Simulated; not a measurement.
This CoW3 structure is the end of a relaxation. The cell was found from a structure generator's guess, not taken from experiment.

The calculation used an electronic-structure code, DFT PBE, scalar-relativistic, plane waves, PAW. Cutoff 420 eV, Γ-centred mesh, Gaussian smearing, collinear spin.

```
Co W
1.0
     4.32304    0.00000    0.00000
     0.00000    4.32304    0.00000
     0.00000    0.00000    3.20527
Co W
1 3
Cartesian
  0.0000 0.0000 1.6026
  2.1615 0.0000 0.0000
  2.1615 2.1615 1.6026
  0.0000 2.1615 0.0000
```

Formation energies are uncorrected and refer to the elements' standard structures at the same level.

Problem. What space group does it have?

Solution. P4/mmm (No. 123), with Co and W ordered on bcc sites. Conventional cell: a = 4.323 Å, c = 3.205 Å. Co has 8 W at 2.69 Å, 4 W at 3.06 Å and 2 Co at 3.21 Å; W on a site of symmetry mmm is surrounded by 4 Co at 2.69 Å, 4 W at 2.69 Å and 6 W at 3.06–3.21 Å; around W on a site of symmetry 4/mmm lie 8 W at 2.69 Å, 4 Co at 3.06 Å and 2 W at 3.21 Å.

Problem. How far does it lie from the elements in energy?

Solution. +0.20 eV/atom. It can't be a ground state, since the elements alone are lower.

Problem. Is it a metal?

Solution. Yes, bands cross the Fermi level on the 12×12×14 mesh.

Problem. Which magnetic moments does it keep?

Solution. 0.44 μB per atom net, the space between the atoms included; by site: Co 1.4; W 0.2 (×2) μB.

The last run used collinear spin, a 12×12×14 mesh (in the run's order of axes) for its 4-atom cell and Gaussian smearing of 0.10 eV. These runs have no spin–orbit coupling, which can matter for W. Another magnetic order may lie lower. Symmetry constrained the relaxation, so the result can be a saddle point. Another cell of CoW3 relaxed alike but without spin, in P4/mmm, lies 34 meV/atom lower, so this cell isn't the stable form at this level.

Wall time of the runs with 4 atoms in the input, where recorded: PBE single point, 22 s; PBE cell relaxation (3 runs), 1.8 to 12 min each. They ran on one thread of Intel Xeon at 2.5 GHz (Skylake/Cascade Lake). Launch command: `dft run input.yaml --threads 1 --pin off --max-ram 2560MiB --backend cpu --events-out ev --progress --plain --runs-dir out`. This isn't a like-for-like benchmark. The hosts were shared, and the program was a development build.
